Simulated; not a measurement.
Charge transition levels of a N vacancy in zincblende BN

Supercell of 63 atoms (a = 7.212 Å, b = 7.212 Å, c = 7.212 Å, α = 90.00°, β = 90.00°, γ = 90.00°), the single k point (¼, ¼, ¼) without its symmetry partners, the program with PAW and plane waves, without spin–orbit coupling. Each charge state was relaxed with PBEsol; other functionals are single points on PBEsol atoms; where several starts ran, each row takes the lowest. The valence top and gap of the host come from its small cell on a dense mesh, with the band extrema sought between the mesh points, lined up by the mean potential. Energies hold the monopole and alignment terms (assumed dielectric constant 7.1) and put the Fermi level at the host's valence top.

PBEsol (host gap 4.30 eV):

| charge | energy less that of q = +3 (eV) | moment (μB) | nearest atoms to the placed atom or the middle of the vacant sites (Å) |
| --- | --- | --- | --- |
| +3 | 0.000 | 0.0 | B 1.91, B 1.91, B 1.91, B 1.91 |
| +2 | -0.525 | 1.0 | B 1.78, B 1.79, B 1.79, B 1.80 |
| +1 | -0.884 | 0 (no spin) | B 1.64, B 1.65, B 1.65, B 1.65 |
| 0 | 2.693 | 1.0 | B 1.56, B 1.56, B 1.56, B 1.70 |
| −1 | 6.505 | 0 (no spin) | B 1.09, B 1.57, B 1.57, B 1.58 |

**Question.** Where do the PBEsol transition levels lie? A level (q/q′) is [E(q′) − E(q)]/(q − q′).

**Answer.** Among the charges computed, from the valence top: (+3/+2) at -0.52 eV, below the gap; (+2/+1) at -0.36 eV, below the gap; (+1/0) at 3.58 eV; (0/−1) at 3.81 eV.

HSE06 (host gap 5.80 eV):

```csv
charge,energy less that of q = +3 (eV),moment (μB),nearest atoms to the placed atom or the middle of the vacant sites (Å)
+3,0.000,0 (no spin),"B 1.90, B 1.91, B 1.91, B 1.91"
+2,0.387,1.0,"B 1.78, B 1.79, B 1.79, B 1.80"
+1,0.971,0 (no spin),"B 1.64, B 1.65, B 1.65, B 1.65"
0,5.471,1.0,"B 1.56, B 1.56, B 1.56, B 1.70"
−1,10.225,0 (no spin),"B 1.10, B 1.57, B 1.57, B 1.58"
```

**Question.** Where do the HSE06 transition levels lie? A level (q/q′) is [E(q′) − E(q)]/(q − q′).

**Answer.** Among the charges computed, from the valence top: (+3/+2) at 0.39 eV; (+2/+1) at 0.58 eV; (+1/0) at 4.50 eV; (0/−1) at 4.75 eV.

**Question.** By HSE06 the formation energies against the elements at the valence top are 2.60 eV (q = +3), 3.00 eV (q = +2), 3.58 eV (q = +1), 8.08 eV (q = 0), 12.83 eV (q = −1). Which of these states is stable with the Fermi level 1.45 eV above the valence top?

**Answer.** E(q) + q·E_F gives 6.95 eV (q = +3), 5.90 eV (q = +2), 5.03 eV (q = +1), 8.08 eV (q = 0), 11.38 eV (q = −1), so q = +1.

A level within a few tenths of an eV of an edge may be shallow, or near the edge only because that functional's gap is too small. A cell of this size at one k point can't place a shallow carrier.

Each state relaxed from few starts and may have missed a lower structure; the structure can change with the charge, also beyond the atoms listed.

The alignment term reaches 1.44 eV here, and the levels are uncertain by a good part of that.

A level outside the gap means that one of its two charge states isn't stable for a Fermi level in the gap, in this cell.

Both functionals make +1 the stable charge over most of the gap, with (+1/0) and (0/−1) in its upper part. The vacancy therefore acts as a donor that probably holds its electron too deeply to be an efficient n-type source, and it could compensate acceptors. The wide +1 range follows from the boron dangling bonds: two electrons fill their symmetric a₁ combination, while the next must enter the higher t₂ set.

The a₁ orbital is bonding among the boron atoms, so filling it from +3 to +1 draws them inward from about 1.91 to 1.65 Å. Beyond that the uniform contraction ends: one boron moves outwards in the neutral state and far inwards in −1, as expected for a Jahn–Teller-active, partly filled t₂ shell. Whether +2 and +3 are ever stable in the gap remains open, since the functionals disagree, probably because exact exchange lowers the valence top. A triplet with two parallel t₂ electrons could undercut the spinless −1 state and lower (0/−1).

Wall time of the runs, where recorded: PBEsol single point (2 runs, 2 to 12 atoms), 0.5 to 3.6 s each on 7 to 8 threads, plus one NVIDIA GB300 GPU for one of the runs; PBEsol relaxation (5 runs, 63 atoms), 3.5 to 28 s each on one NVIDIA GB200 or H100 GPU, with 2 to 8 threads; HSE06 single point (7 runs, 2 to 63 atoms), 5.2 s to 12 min each on 7 to 8 threads, plus one NVIDIA GB200 or GB300 GPU for 4 of the runs. They ran on 2 to 8 threads of AMD EPYC 7R13 or Arm Neoverse V2 (where recorded), plus one NVIDIA GB200 or GB300 or H100 GPU for 10 of the runs. Launch command of the longest: `dft run in.yaml --threads 8 --pin off --max-ram 118750MiB --runs-dir r --events-out ev --progress --plain --backend cuda --devices 0,`. Each time covers all that its run computed. Some machines were shared, and the program was a development build.
